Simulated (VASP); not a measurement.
# CuI: G0W0 on PBE, by tags set

CuI, F-43m (no. 216), 2 atoms in the cell. PBE, GW; PAW potentials I_GW, Cu_GW (PBE set).

| Tags set | Quasiparticle gap on the mesh (eV) | Gap of the starting point on the mesh (eV) | Quasiparticle gap at the zone centre (eV) | Starting gap at the zone centre (eV) | Correction of the gap between the band edges on the mesh (eV) |
|---|---|---|---|---|---|
| defaults | 2.03 | 1.11 | 2.03 | 1.11 | 0.92 |
| LMAXFOCKAE=-1 | 2.23 | 1.11 | 2.23 | 1.11 | 1.12 |
| LMAXFOCKAE=0 | 2.06 | 1.11 | 2.06 | 1.11 | 0.95 |
| LMAXFOCKAE=2 | 2.05 | 1.11 | 2.05 | 1.11 | 0.94 |
| NMAXFOCKAE=2 | 2.00 | 1.11 | 2.00 | 1.11 | 0.89 |
| LMAXFOCK=2 | 1.95 | 1.11 | 1.95 | 1.11 | 0.84 |
| LASPH=False | 2.03 | 1.11 | 2.03 | 1.11 | 0.92 |

Limits: spin-orbit coupling is left out, which can change the gap by several tenths of an eV or more with I; the gaps are those between levels on the mesh, so a band edge that lies off it isn't seen; an odd mesh misses the points of the zone boundary, where band edges often lie.

## Input of the first row

INCAR.step1:
```
SYSTEM = CuI
ALGO = Normal ; EDIFF = 1E-8
ENCUT = 500 ; GGA = PE
ISMEAR = 0 ; KPAR = 4
LASPH = .TRUE. ; LCHARG = .FALSE.
LREAL = .FALSE. ; LWAVE = .TRUE.
NELM = 150 ; PREC = Accurate
SIGMA = 0.05
```

INCAR.step2, as INCAR.step1 but for:
```
- ALGO = Normal
- NELM = 150
+ ALGO = Exact
+ ISTART = 1
+ LOPTICS = .TRUE.
+ NBANDS = 196
+ NELM = 1
```

INCAR.step3:
```
SYSTEM = CuI
ALGO = EVGW0 ; ENCUT = 500
ENCUTGW = 130 ; GGA = PE
ISMEAR = 0 ; ISTART = 1
KPAR = 4 ; LASPH = .TRUE.
LCHARG = .FALSE. ; LREAL = .FALSE.
LWAVE = .FALSE. ; NBANDS = 196
NBANDSGW = 13 ; NELMGW = 1
NOMEGA = 96 ; OMEGAMAX = 20
PREC = Accurate ; PRECFOCK = Fast
SIGMA = 0.05
```

KPOINTS:
```
k-points
0
Gamma
  3 3 3
```

POSCAR:
```
CuI
1.0
    0.0000000000      3.0315000000      3.0315000000
    3.0315000000      0.0000000000      3.0315000000
    3.0315000000      3.0315000000      0.0000000000
I Cu
1 1
Direct
    0.0000000000      0.0000000000      0.0000000000
    0.7500000000      0.7500000000      0.7500000000
```

Commands (each step's output is kept before the next begins):
```
cat potpaw_PBE.64/I_GW/POTCAR potpaw_PBE.64/Cu_GW/POTCAR > POTCAR
cp INCAR.step1 INCAR
mpirun -np 4 vasp_std > vasp.out
cp INCAR.step2 INCAR
mpirun -np 4 vasp_std > vasp.out
cp INCAR.step3 INCAR
mpirun -np 4 vasp_std > vasp.out
```

Changes of the last row against the first:
```
(all steps)
- LASPH = True
+ LASPH = False
```

VASP 6.6.1 took 21 s on 4 cores (AMD EPYC 9R45 (Zen 5)), a shared host.
